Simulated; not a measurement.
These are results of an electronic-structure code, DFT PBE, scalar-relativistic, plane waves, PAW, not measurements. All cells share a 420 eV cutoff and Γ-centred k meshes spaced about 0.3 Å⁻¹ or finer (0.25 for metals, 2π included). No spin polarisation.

Relaxed structures of Ta5Si, with energies over the first row. Coordination counts Ta atoms around Si (those within 1.25 times the shortest such distance or 1.15 times the sum of covalent radii; a plus sign parts nearer from farther groups).

```csv
#,form,sites,V (Å³/atom),coordination,ΔE (meV/atom)
1,P-3m1,"Ta 1b, 2d, 2d; Si 1a",17.4,Si 8+6,0
2,I422,"Ta 2b, 8j; Si 2a",17.8,Si 10,41
```

A further structure, relaxed alike:

```
Ta Si
1.0
     3.37167    0.00000    0.00000
     0.00000    3.37167    0.00000
     0.00000    0.00000    9.17216
Ta Si
5 1
Direct
  0.50000 0.50000 0.15092
  0.00000 0.00000 0.32058
  0.50000 0.50000 0.84908
  0.00000 0.00000 0.67942
  0.50000 0.50000 0.50000
  0.00000 0.00000 0.00000
```

**Question.** Where does it fall in the ranking, and at what energy?

**Answer.** It is the lowest, 132 meV/atom below row 1, with space group P4/mmm (No. 123) and 17.4 Å³/atom. Counting Ta atoms around Si, this cell has Si 10 and row 1 has Si 8+6. Ta on a site of symmetry 4mm has 4 Si at 2.76 Å, 5 Ta at 2.77–2.85 Å, 1 Ta at 3.20 Å and 4 Ta at 3.37 Å; Ta on a second site of symmetry 4mm is surrounded by 8 Ta at 2.85–2.90 Å, 1 Si at 2.94 Å and 5 Ta at 3.29–3.37 Å; Ta on a site of symmetry 4/mmm has 8 Ta at 2.90 Å and 6 Ta at 3.20–3.37 Å; Si has 8 Ta at 2.76 Å, 2 Ta at 2.94 Å and 4 Si at 3.37 Å.

Spin–orbit coupling, which can matter for Ta, is left out. With atoms moved at random, the further cell came back. Row 1 and row 2 had no clear such test and can be saddle points. Some types were kept out of the candidates beforehand, so the set may lack a known form.

Wall-clock times, where recorded: PBE cell relaxation (3 runs, 6 atoms), 64 to 79 s each on one thread; PBE phonon run, 5.3 min on 3 threads. They ran on Intel Xeon Platinum 8488C (Sapphire Rapids). Launch command of the longest: `dft run input.yaml --threads 3 --pin off --max-ram 7680MiB --backend cpu --events-out ev --progress --plain --runs-dir out`. The times give a sense of scale, and aren't a controlled comparison. The hosts were shared, and the program was a development build.
